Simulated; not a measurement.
LuP built on the zincblende prototype, relaxed with r2SCAN in a PAW code. Space group F-43m (No. 216), cubic; a = 6.137 Å in the conventional setting, 28.90 Å³ an atom. Lu has 4 P at 2.66 Å; P has 4 Lu at 2.66 Å.

The axes x, y and z are those of this cell:
```
CELL_PARAMETERS angstrom
0.00000 3.06875 3.06875
3.06875 0.00000 3.06875
3.06875 3.06875 0.00000
ATOMIC_POSITIONS crystal
Lu 0.00000 0.00000 0.00000
P 0.25000 0.25000 0.25000
```

Unstrained: The PBE gap is direct at X: 1.677 eV. With r2SCAN the gap is 1.984 eV and direct, at X. The HSE06 gap is direct at X: 2.436 eV. Meshes: PBE 8×8×8, r2SCAN 8×8×8, HSE06 6×6×6. Strains are changes of length per length. After each strain the atoms were relaxed again with r2SCAN within the symmetry that the strain leaves, so tilts or polar shifts that break it weren't tested; points keep the names that they have in the unstrained zone. Under uniaxial strain the other axes carry as much stress as the strained one: the cell is very soft in shear and may be mechanically unstable. All values are calculated for a non-magnetic cell, which may be hypothetical.

(1) Apply uniaxial +1.0 % along z, other directions held. How far does the gap move, against the unstrained cell?

(2) Estimate what uniaxial -5.0 % along x, other directions held does to the gap.

(3) Estimate what isotropic +1.5 % on every length does to the gap.

(4) For epitaxial -3.0 % in the xy plane, how far does the free direction move, and what happens to the gap?

(5) For epitaxial +4.0 % in the plane normal to [111], how far does the free direction move, and what happens to the gap?

(6) Order the strained cells by their HSE06 gap, smallest first.
A. uniaxial -5.0 % along x, other directions held
B. epitaxial +4.0 % in the plane normal to [111]
C. epitaxial -3.0 % in the xy plane
D. uniaxial +1.0 % along z, other directions held
E. isotropic +1.5 % on every length

## Answers

(1) PBE: the gap goes from 1.677 to 1.649 eV (-0.028 eV). r2SCAN: the gap goes from 1.984 to 1.954 eV (-0.030 eV). HSE06: the gap goes from 2.436 to 2.404 eV (-0.032 eV). The r2SCAN energy rises by 0.7 meV an atom.

(2) PBE: the gap goes from 1.677 to 1.449 eV (-0.228 eV). r2SCAN: the gap goes from 1.984 to 1.754 eV (-0.230 eV). HSE06: the gap goes from 2.436 to 2.194 eV (-0.242 eV). The r2SCAN energy rises by 15.8 meV an atom.

(3) PBE: the gap goes from 1.677 to 1.738 eV (+0.061 eV). r2SCAN: the gap goes from 1.984 to 2.042 eV (+0.058 eV). HSE06: the gap goes from 2.436 to 2.496 eV (+0.060 eV). The r2SCAN energy rises by 11.2 meV an atom.

(4) The normal strain at zero normal stress is +4.44 %, 1.48 of the in-plane strain with the sign turned. PBE: the gap goes from 1.677 to 1.334 eV (-0.343 eV). r2SCAN: the gap goes from 1.984 to 1.632 eV (-0.352 eV). HSE06: the gap goes from 2.436 to 2.068 eV (-0.368 eV).

(5) The normal strain at zero normal stress is -5.17 %, 1.29 of the in-plane strain with the sign turned. PBE: the gap goes from 1.677 to 1.596 eV (-0.081 eV). r2SCAN: the gap goes from 1.984 to 1.888 eV (-0.096 eV). HSE06: the gap goes from 2.436 to 2.317 eV (-0.119 eV).

(6) C (2.07 eV), A (2.19 eV), B (2.32 eV), D (2.40 eV), E (2.50 eV).

Spin-orbit coupling is left out.

The meshes of the hybrids are coarse, so their gaps aren't converged to the digits shown.

Wall-clock times with 2 atoms in the input: PBE single point (6 runs), 2.5 to 6.2 s each; r2SCAN single point (6 runs), 6.5 to 12 s each; HSE06 single point (6 runs), 88 s to 2.4 min each. They ran on 2 threads (processor not recorded). Each time covers all that its run computed. The program was a development build.
